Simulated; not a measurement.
## Relaxing TaNi3

Theory: DFT PBE, scalar-relativistic, plane waves, PAW. Cutoff 420 eV, Γ-centred k mesh, Gaussian smearing, no spin polarisation in the final step.

The start puts TaNi3 on the BiF3 (D0_3) structure type (Fm-3m, No. 225), with Ta in place of Bi, Ni in place of F, at a guessed volume.

```
Ta Ni
1.0
     0.00000    2.95118    2.95118
     2.95118    0.00000    2.95118
     2.95118    2.95118    0.00000
Ta Ni
1 3
Direct
  0.00000 0.00000 0.00000
  0.50000 0.50000 0.50000
  0.25000 0.25000 0.25000
  0.75000 0.75000 0.75000
```

Cell and atoms relax at zero pressure; the relaxation can't lower the symmetry of the start. After a coarse first stage the cell is made exact in the group found at 0.06 Å.

The zero of energy is the elements' standard structures at the same level; no fitted shifts are applied.

(1) Describe the relaxed structure.

(2) What are its volume, energy, density and gap?

Answers

(1) It keeps Fm-3m (No. 225). The result has the BiF3 (D0_3) structure. Conventional cell: a = 5.861 Å. Around Ta lie 8 Ni at 2.54 Å and 6 Ni at 2.93 Å; Ni on Wyckoff site b (1 atom of the primitive cell) has 8 Ni at 2.54 Å and 6 Ta at 2.93 Å; Ni on Wyckoff site c (2 atoms of the primitive cell) has 4 Ni at 2.54 Å, 4 Ta at 2.54 Å and 6 Ni at 2.93 Å.

```
Ta Ni
1.0
     0.00000    2.93045    2.93045
     2.93045    0.00000    2.93045
     2.93045    2.93045    0.00000
Ta Ni
1 3
Direct
  0.00000 0.00000 0.00000
  0.50000 0.50000 0.50000
  0.25000 0.25000 0.25000
  0.75000 0.75000 0.75000
```

(2) The volume per atom is 12.58 Å³, the density is 11.78 g/cm³ and the energy over the elements is -0.19 eV/atom. The gap on the 14×14×14 mesh is 0 eV (a metal).

The final run used a 14×14×14 mesh on its 4-atom cell and 0.10 eV smearing. For metals, differences of a few meV/atom aren't resolved. Spin–orbit coupling is left out. A structure relaxed within its symmetry needn't be a true minimum. The steps took about 70 core-seconds in all.

Cost: 3 runs of about 1.2 core-minutes in all, on Arm Neoverse N1 (shared hosts).